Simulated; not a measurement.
Method: DFT PBE, scalar-relativistic, plane waves, PAW. Settings: cutoff 420 eV, Γ-centred meshes spaced at most about 0.3 Å⁻¹, and about 0.25 Å⁻¹ or finer for metals (2π included), Gaussian smearing. No spin polarisation.

Temperature and zero-point effects are left out.

**Question.** Which of these relaxed structures of AlGa₃Sb₂ is the lowest in energy?
A.

```cif
data_structure
_symmetry_space_group_name_H-M 'R-3m:H'
_symmetry_Int_Tables_number 166
_cell_length_a 5.6624
_cell_length_b 5.6624
_cell_length_c 14.1334
_cell_angle_alpha 90.000
_cell_angle_beta 90.000
_cell_angle_gamma 120.000
_cell_volume 392.45
loop_
_atom_site_label
_atom_site_type_symbol
_atom_site_symmetry_multiplicity
_atom_site_Wyckoff_symbol
_atom_site_fract_x
_atom_site_fract_y
_atom_site_fract_z
_atom_site_occupancy
Al1 Al 3 b 0.66667 0.33333 0.83333 1
Ga1 Ga 9 e 0.50000 0.50000 0.00000 1
Sb1 Sb 6 c 0.00000 0.00000 0.86504 1
```

B.

```cif
data_structure
_symmetry_space_group_name_H-M 'P6/mmm'
_symmetry_Int_Tables_number 191
_cell_length_a 4.8407
_cell_length_b 4.8407
_cell_length_c 10.5282
_cell_angle_alpha 90.000
_cell_angle_beta 90.000
_cell_angle_gamma 120.000
_cell_volume 213.65
loop_
_atom_site_label
_atom_site_type_symbol
_atom_site_symmetry_multiplicity
_atom_site_Wyckoff_symbol
_atom_site_fract_x
_atom_site_fract_y
_atom_site_fract_z
_atom_site_occupancy
Al1 Al 1 a 0.00000 0.00000 0.00000 1
Ga1 Ga 2 d 0.33333 0.66667 0.50000 1
Ga2 Ga 1 b 0.00000 0.00000 0.50000 1
Sb1 Sb 2 e 0.00000 0.00000 0.75693 1
```

**Answer.** A. The other, B, lies 0.48 eV/atom higher. Forms: A R-3m; B P6/mmm. Counting Sb atoms around Al and Ga (those within 1.25 times the shortest such distance or 1.15 times the sum of covalent radii, 1.27 where that leaves under three; the shortest distance is added where it exceeds 1.18 times the sum of covalent radii; a slash parts the counts of unlike sites): A has Al 6 from 3.3 Å, Ga 6 from 3.2 Å; B has Al 2, Ga 2/6 from 3.9 Å. Both come from invented guesses. The lowest form computed isn't among them: it has space group P3m1 (No. 156), 23.6 Å³/atom and lies 121 meV/atom below the best shown. Even the lowest of the cells shown lies +0.17 eV/atom against the elements.

Spin–orbit coupling, which can matter for Sb, is left out. Cells relaxed within their symmetry can be saddle points. Some types were kept out of the candidates beforehand, so the set may lack a known form.
